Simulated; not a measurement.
ThSb (zincblende structure)

The computed numbers are results of r²SCAN, scalar-relativistic (no spin polarisation) in a plane-wave PAW code at 500 eV, Γ-centred 8×8×8 mesh, 0.05 eV Gaussian smearing; PAW files: the program's generated set soft_2.

```
Th Sb
1.0
     0.00000    3.53602    3.53602
     3.53602    0.00000    3.53602
     3.53602    3.53602    0.00000
Th Sb
1 1
Direct
  0.00000 0.00000 0.00000
  0.25000 0.25000 0.25000
```

The start was a prototype's sites filled with these elements. The Crystallography Open Database lists the compound in space group Fm-3m (rock salt), so this is a trial structure.

Q: Which orbitals carry the states at the Fermi level, and how many states are there?

A: Within 0.1 eV of it: Th 6d 66 %, Th 5f 23 % (shares among the projected shells). The density of states at the Fermi level is about 1.9 states/eV per cell, averaged over 0.3 eV.

Density of states (tetrahedra, averaged over 0.4 eV; states/eV per cell of 2 atoms; energy in eV from the Fermi level; projections on Löwdin-orthogonalised atomic orbitals, summed over sites):

```tsv
E	total	Th 5f	Th 6d	Sb 5p	Th 7s	Sb 5s
-4.05	0.3	0.0	0.1	0.1	0.0	0.0
-3.65	2.4	0.1	0.6	1.3	0.4	0.0
-3.25	2.4	0.1	0.4	1.4	0.4	0.0
-2.85	4.7	0.2	1.7	2.6	0.0	0.0
-2.45	3.4	0.2	1.0	2.1	0.0	0.0
-2.05	1.9	0.2	0.4	1.3	0.0	0.0
-1.65	0.0	0.0	0.0	0.0	0.0	0.0
-1.25	0.0	0.0	0.0	0.0	0.0	0.0
-0.85	0.0	0.0	0.0	0.0	0.0	0.0
-0.45	1.3	0.1	1.0	0.1	0.0	0.0
-0.05	1.9	0.4	1.2	0.1	0.1	0.0
0.35	2.1	0.9	0.9	0.1	0.1	0.0
0.75	10.4	6.9	2.9	0.1	0.1	0.0
1.15	16.3	15.3	0.8	0.0	0.0	0.0
1.55	12.3	8.3	3.6	0.2	0.1	0.0
1.95	3.3	0.8	1.8	0.2	0.3	0.0
2.35	1.2	0.3	0.5	0.2	0.1	0.0
2.75	0.8	0.1	0.4	0.1	0.0	0.0
3.15	2.1	0.2	1.1	0.3	0.1	0.2
3.55	2.2	0.2	1.1	0.4	0.1	0.2
3.95	3.3	0.2	1.4	0.8	0.2	0.2
```

The calculation's cell holds 27 valence electrons, an odd number. Without magnetic order each band takes two, so one stays part-filled and the crystal must be a metal. (Only strong correlation, outside this picture, could make a Mott insulator of it.) A formal count (Th⁴⁺, Sb³⁻) leaves 1 electron a formula unit beyond the anions' closed shells. It goes into the bands above the anion p states, which fits the metal found.

Scalar-relativistic only: spin–orbit splittings of the heavy atoms' levels are missing. Spin polarisation wasn't tried.

Cost: a run of the r2SCAN single point behind this (2 atoms in its input) took 28 s of wall time on 2 threads of Arm Neoverse V2, with a peak memory of 0.62 GiB. Command: `dft run input.yaml --threads 2 --pin off --max-ram 3072MiB --backend cpu --events-out ev --progress --plain --runs-dir out`. The host was shared with other jobs. The program was a development build.
